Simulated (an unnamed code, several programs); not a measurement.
Cd2SO, ordered on the wurtzite lattice (P3m1) with 4 atoms a cell, relaxed with r2SCAN in the unnamed code (plane waves, PAW): the symmetry is P3m1 (No. 156, trigonal); a = 3.859 Å, c = 6.353 Å in the conventional setting, 20.49 Å³ an atom. O has 4 Cd at 2.18–2.30 Å; S has 4 Cd at 2.48–2.54 Å; Cd has 1 O at 2.18 Å and 3 S at 2.48 Å; Cd has 3 O at 2.30 Å and 1 S at 2.54 Å. The cell was then scaled with its shape and fractional coordinates held, which makes it stiffer than a relaxed compression. The calculation is spin-unpolarised, and the structure need not be a phase that has been made.

```
V (Å³/atom)  E (meV/atom)
     19.258         20.37
     19.873          4.79
     20.488          0.00
     21.717         16.37
```

Problem. Pass a cubic E = c₀ + c₁u + c₂u² + c₃u³, with u = V − 20.334 Å³, through these points.

Solution. c₀ = 0.27, c₁ = -3.707, c₂ = 12.680, c₃ = -1.1456 (meV and Å³).

Problem. Where is the minimum, and what bulk modulus follows?

Solution. dE/du = 0 at u = +0.149, so V₀ = 20.48 Å³. B = V₀ d²E/dV² = 20.48 × (2c₂ + 6c₃u) = 20.48 × 24.334 = 498 meV/Å³, and 1 meV/Å³ is 0.16022 GPa: 80 GPa. A third-order Birch-Murnaghan fit to all five points gives 20.49 Å³ and 79 GPa.

Problem. Predict the energy and the pressure at the withheld volume, 21.102 Å³.

Solution. With u = +0.768: E ≈ 4.38 meV and P = −dE/dV ≈ -2.20 GPa. The run gives 4.31 meV and, from its stress, -2.19 GPa.

Run times: 5 of the runs behind this (r2SCAN single point; inputs of 4 atoms) took 6.8 to 7.8 s of wall time each (median 7.7 s), on 2 threads of Arm Neoverse V1. Launch command: `dft run input.yaml --threads 2 --pin off --max-ram 2764MiB --backend cpu --events-out ev --progress --plain --runs-dir out`. The hosts were shared, so the times are rough. The unnamed code was a development build.
